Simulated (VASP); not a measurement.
The system is HfSiO4.

```xyz
12
Lattice="4.5495 0.0000 0.0000 0.0000 4.5495 0.0000 0.0000 0.0000 5.5607" Properties=species:S:1:pos:R:3 pbc="T T T"
Hf    0.0000    2.2747    2.7804
Hf    2.2747    0.0000    2.7804
Si    0.0000    0.0000    0.0000
Si    2.2747    2.2747    0.0000
O     1.3598    3.6346    0.0000
O     0.9149    1.3598    0.0000
O     3.1896    0.9149    0.0000
O     3.6346    3.1896    0.0000
O     0.0000    0.0000    1.5804
O     2.2747    2.2747    3.9804
O     0.0000    0.0000    3.9804
O     2.2747    2.2747    1.5804
```

The cell was built by a generator and needn't be a form met in nature.

* Program: VASP 6.6.1
* Task: relaxation of cell and atoms
* Functional: PBE
* Potentials or basis: VASP PAW PBE potentials, release 64 (Hf_pv, Si, O)
* Cutoff: 520 eV
* k mesh: 3 × 3 × 3
* Occupations: gaussian, width 0.15 eV
* Spin: no spin polarisation

At the start: pressure 26.6 GPa; volume 9.59 Å³/atom.

**Question.** Where does the relaxation end?

**Answer.** Over 18 steps the energy falls by 414.8 meV/atom and the volume is 9.90 Å³/atom (+3.2 %); space group P4/mbm (No. 127, to 0.05 Å).

The path:
| step | energy change (eV) | largest force (eV/Å) | pressure (GPa) | volume (Å³) |
| --- | --- | --- | --- | --- |
| 1 | 0.0000 | 10.0258 | 26.56 | 115.09 |
| 2 | 3.1211 | 7.7423 | -15.28 | 143.17 |
| 3 | -4.0526 | 1.3617 | -7.04 | 124.60 |
| 4 | -4.1138 | 0.8829 | -5.23 | 123.71 |
| 5 | -4.1293 | 0.9203 | -4.12 | 123.07 |
| 6 | -4.5517 | 1.3028 | 2.66 | 119.73 |
| 7 | -4.5951 | 1.4220 | 7.02 | 118.17 |
| 8 | -4.8209 | 0.9652 | 3.19 | 119.36 |
| 9 | -4.8808 | 0.3278 | 0.59 | 120.34 |
| 10 | -4.8812 | 0.3874 | 0.84 | 120.26 |
| 11 | -4.9328 | 0.2492 | -0.85 | 120.56 |
| 12 | -4.9440 | 0.3441 | -2.36 | 120.77 |
| 13 | -4.9695 | 0.2212 | -0.96 | 119.55 |
| 14 | -4.9757 | 0.0926 | 0.57 | 118.38 |
| 15 | -4.9761 | 0.0969 | 0.47 | 118.55 |
| 16 | -4.9759 | 0.1339 | 0.17 | 118.75 |
| 17 | -4.9761 | 0.1088 | 0.36 | 118.62 |
| 18 | -4.9780 | 0.0451 | -0.01 | 118.82 |

Final structure:
```
Hf Si O
1.0
     4.45519    0.00000    0.00000
     0.00000    4.45519    0.00000
     0.00000    0.00000    5.98604
Hf Si O
2 2 8
Direct
  0.00000 0.50000 0.50000
  0.50000 0.00000 0.50000
  0.00000 0.00000 0.00000
  0.50000 0.50000 0.00000
  0.32877 0.82877 0.00000
  0.17123 0.32877 0.00000
  0.67123 0.17123 0.00000
  0.82877 0.67123 0.00000
  0.00000 0.00000 0.31803
  0.50000 0.50000 0.68197
  0.00000 0.00000 0.68197
  0.50000 0.50000 0.31803
```

Caveat: the k mesh is coarse (spacing up to 0.46 Å⁻¹), so the values aren't converged.

Timing: the PBE cell relaxation behind this (12 atoms in its input) took 2.7 min of wall time on 2 MPI ranks of Intel Xeon Platinum 8259CL (Skylake/Cascade Lake). The command was `mpirun -np 2 vasp_std > vasp.out`. The host was shared, so the time is rough.
